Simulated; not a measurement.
The cell is Ga3BSb4 as one 8-atom ordering (P-43m) on the zincblende lattice; cell and atoms were relaxed with r2SCAN. It is cubic, P-43m (No. 215); a = 5.915 Å in the conventional setting, 25.87 Å³ an atom. B has 4 Sb at 2.37 Å; Sb has 1 B at 2.37 Å and 3 Ga at 2.63 Å; Ga has 4 Sb at 2.63 Å.

```cif
data_structure
_symmetry_space_group_name_H-M 'P 1'
_symmetry_Int_Tables_number 1
_cell_length_a 5.9148
_cell_length_b 5.9148
_cell_length_c 5.9148
_cell_angle_alpha 90.000
_cell_angle_beta 90.000
_cell_angle_gamma 90.000
_cell_volume 206.93
loop_
_atom_site_label
_atom_site_type_symbol
_atom_site_fract_x
_atom_site_fract_y
_atom_site_fract_z
_atom_site_occupancy
B1 B 0.00000 0.00000 0.00000 1
Sb1 Sb 0.23108 0.23108 0.23108 1
Ga1 Ga 0.50000 0.50000 0.00000 1
Sb2 Sb 0.76892 0.76892 0.23108 1
Ga2 Ga 0.50000 0.00000 0.50000 1
Sb3 Sb 0.76892 0.23108 0.76892 1
Ga3 Ga 0.00000 0.50000 0.50000 1
Sb4 Sb 0.23108 0.76892 0.76892 1
```

3 runs of the program on this cell differ in the functional (and in the settings that go with it). Levels are in eV from each run's valence top; v1 is the last filled band, c1 the first empty one.

Run A, mean stress 0.0 GPa (compression positive):
```
point     v2     v1    c1    c2
    Γ   0.00   0.00  0.44  0.65
    X  -1.52  -1.52  1.22  1.27
    M  -1.46  -0.82  1.72  1.81
    R  -0.89  -0.89  0.21  0.82
```

Run B, mean stress +1.8 GPa (compression positive):
```
point     v2     v1    c1    c2
    Γ   0.00   0.00  0.16  0.45
    X  -1.44  -1.44  1.04  1.09
    M  -1.37  -0.77  1.45  1.62
    R  -0.84  -0.84  0.06  0.52
```

Run C, mean stress -0.1 GPa (compression positive):
```
point     v2     v1    c1    c2
    Γ   0.00   0.00  0.83  0.94
    X  -1.56  -1.56  1.54  1.62
    M  -1.50  -0.85  2.13  2.21
    R  -0.92  -0.92  0.57  1.15
```

Q: Match the runs to PBE, r2SCAN, HSE06.

A: A is r2SCAN, B is PBE, C is HSE06. In order of the gap: PBE 0.06, r2SCAN 0.21, HSE06 0.57 eV.

The calculation is spin-unpolarised, and the structure need not be a phase that has been made.

No spin-orbit coupling is included; it can move band edges with weight on the heavy atoms by tenths of an eV.

The program warns that its thresholds are loose for a hybrid's stress.

Gaps or overlaps of about a tenth of an eV are at the limit of these meshes: between the points read a gap can be smaller or closed.

The meshes of the hybrids are coarse, so their gaps aren't converged to the digits shown.

Wall time of the runs with 8 atoms in the input: r2SCAN single point, 8.4 s; PBE band structure, 15 s; PBE relaxation, 17 s; r2SCAN relaxation, 36 s; HSE06 single point, 3 min. They ran on 4 threads of Arm Neoverse V1. Launch command: `dft run input.yaml --threads 4 --pin off --max-ram 6451MiB --backend cpu --events-out ev --progress --plain --runs-dir out`. Each time covers all that its run computed. The hosts were shared with other jobs. The program was a development build.
